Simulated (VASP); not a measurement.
A run of VASP 6.6.1:

File INCAR:

```
SYSTEM = YN
ALGO = Normal
DIPOL = 0.5 0.5 0.500
EDIFF = 1E-6
ENCUT = 700
GGA = PE
IDIPOL = 3
ISIF = 2
ISMEAR = 0
KPAR = 4
LASPH = .True.
LCHARG = .True.
LDIPOL = .True.
LREAL = .False.
LVACPOTAV = .True.
LVHAR = .True.
LWAVE = .False.
NELM = 80
PREC = Accurate
SIGMA = 0.03
```

Contents of KPOINTS:

```
k-points
0
Gamma
  7 5 1
  0 0 0
```

The input POSCAR:

```
YN                                      
1.0
    3.4672556800      0.0000000000      0.0000000000
    0.0000000000      4.9034400000      0.0000000000
    0.0000000000      0.0000000000     20.9345493500
  Y               N             
     5     5
Direct
     1.0000000000000000    0.0000000000000000    0.3397453405161179
     0.5000000000000000    0.5000000000000000    0.4139343270815288
     1.0000000000000000    1.0000000000000000    0.5000000000000000
     0.5000000000000000    0.5000000000000000    0.5860608729184720
     1.0000000000000000    0.0000000000000000    0.6602546594838823
     1.0000000000000000    0.5000000000000000    0.3424337899184991
     0.5000000000000000    1.0000000000000000    0.4126513966992559
     1.0000000000000000    0.5000000000000000    0.5000000000000000
     0.5000000000000000    0.0000000000000000    0.5873438033007449
     0.0000000000000000    0.5000000000000000    0.6575662100815011
```

Potentials or basis: VASP PAW PBE potentials, release 64 (Y_sv, N).

Command:

```console
$ cat potpaw_PBE.64/Y_sv/POTCAR potpaw_PBE.64/N/POTCAR > POTCAR
$ mpirun -np 4 vasp_std > vasp.out
```

Hardware: 4 MPI ranks on Intel(R) Xeon(R) Platinum 8488C (Sapphire Rapids) (shared host).

**Question.** How long does it take, and how much memory?

**Answer.** Run time: 4.4 min on 4 MPI ranks on Intel(R) Xeon(R) Platinum 8488C (Sapphire Rapids), with other jobs on the host, peak memory 0.69 GiB a rank. Counts: scf iterations 27, k points 12.
